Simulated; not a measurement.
Structure: Al2SbP, ordered on the zincblende lattice (P-4m2) with 8 atoms a cell, at its r2SCAN minimum. The symmetry is P-4m2 (No. 115, tetragonal); a = 4.124 Å, c = 11.607 Å in the conventional setting, 24.67 Å³ an atom. P has 4 Al at 2.43 Å; Al has 4 P at 2.43 Å; Al has 2 P at 2.43 Å and 2 Sb at 2.62 Å; Sb has 4 Al at 2.62 Å; Al has 4 Sb at 2.62 Å.

4 runs of a PAW code on this cell differ in the functional (and in the settings that go with it). Levels are in eV from each run's valence top; v1 is the last filled band, c1 the first empty one.

Run A, mean stress +1.3 GPa (compression positive):
```
point     v5     v3     v1    c1    c2    c3
    Γ  -1.20  -0.39   0.00  0.98  1.06  1.61
    X  -2.05  -1.16  -0.36  1.39  1.42  2.85
    M  -3.15  -2.40  -2.37  1.09  1.09  1.60
    Z  -1.66  -0.95  -0.22  1.04  1.09  2.06
    R  -2.06  -2.05  -0.36  1.88  1.92  2.68
    A  -2.98  -2.71  -2.56  1.90  1.90  2.30
```

Run B, mean stress -0.2 GPa (compression positive):
```
point     v5     v3     v1    c1    c2    c3
    Γ  -1.34  -0.41   0.00  2.23  2.38  2.99
    X  -2.29  -1.28  -0.40  2.74  2.77  4.30
    M  -3.51  -2.66  -2.61  2.32  2.32  2.87
    Z  -1.74  -1.06  -0.23  2.29  2.39  3.38
    R  -2.29  -2.23  -0.40  3.27  3.31  4.08
    A  -3.31  -2.98  -2.80  3.21  3.21  3.59
```

Run C, mean stress -0.1 GPa (compression positive):
```
point     v5     v3     v1    c1    c2    c3
    Γ  -1.31  -0.42   0.00  1.56  1.71  2.33
    X  -2.26  -1.27  -0.39  2.08  2.10  3.62
    M  -3.45  -2.62  -2.58  1.66  1.66  2.21
    Z  -1.72  -1.04  -0.23  1.62  1.72  2.71
    R  -2.26  -2.20  -0.39  2.59  2.63  3.41
    A  -3.25  -2.94  -2.76  2.53  2.53  2.92
```

Run D, mean stress 0.0 GPa (compression positive):
```
point     v5     v3     v1    c1    c2    c3
    Γ  -1.25  -0.42   0.00  1.25  1.37  2.06
    X  -2.16  -1.22  -0.37  1.78  1.81  3.24
    M  -3.27  -2.51  -2.48  1.37  1.37  1.89
    Z  -1.65  -1.00  -0.23  1.31  1.37  2.39
    R  -2.16  -2.12  -0.37  2.25  2.29  3.09
    A  -3.10  -2.82  -2.67  2.21  2.21  2.60
```

Problem. Match the runs to PBE, r2SCAN, HSE06, PBE0.

Solution. A is PBE, B is PBE0, C is HSE06, D is r2SCAN. In order of the gap: PBE 0.98, r2SCAN 1.25, HSE06 1.56, PBE0 2.23 eV.

The cell comes from a prototype generator: it can be a known phase or a hypothetical one. Spin polarisation is off.

No spin-orbit coupling is included; it can move band edges with weight on the heavy atoms by tenths of an eV.

The stress of a hybrid is loosely converged in these runs.

The meshes of the hybrids are coarse, so their gaps aren't converged to the digits shown.

Wall times with 8 atoms in the input: r2SCAN single point, 5.6 s; PBE band structure, 6.3 s; PBE relaxation, 17 s; r2SCAN relaxation, 23 s; HSE06 single point, 61 s; PBE0 single point, 72 s. They ran on 4 threads of Intel Xeon Platinum 8488C (Sapphire Rapids). Launch command: `dft run input.yaml --threads 4 --pin off --max-ram 6451MiB --backend cpu --events-out ev --progress --plain --runs-dir out`. Each time covers all that its run computed. The hosts were shared with other jobs. The program was a development build.
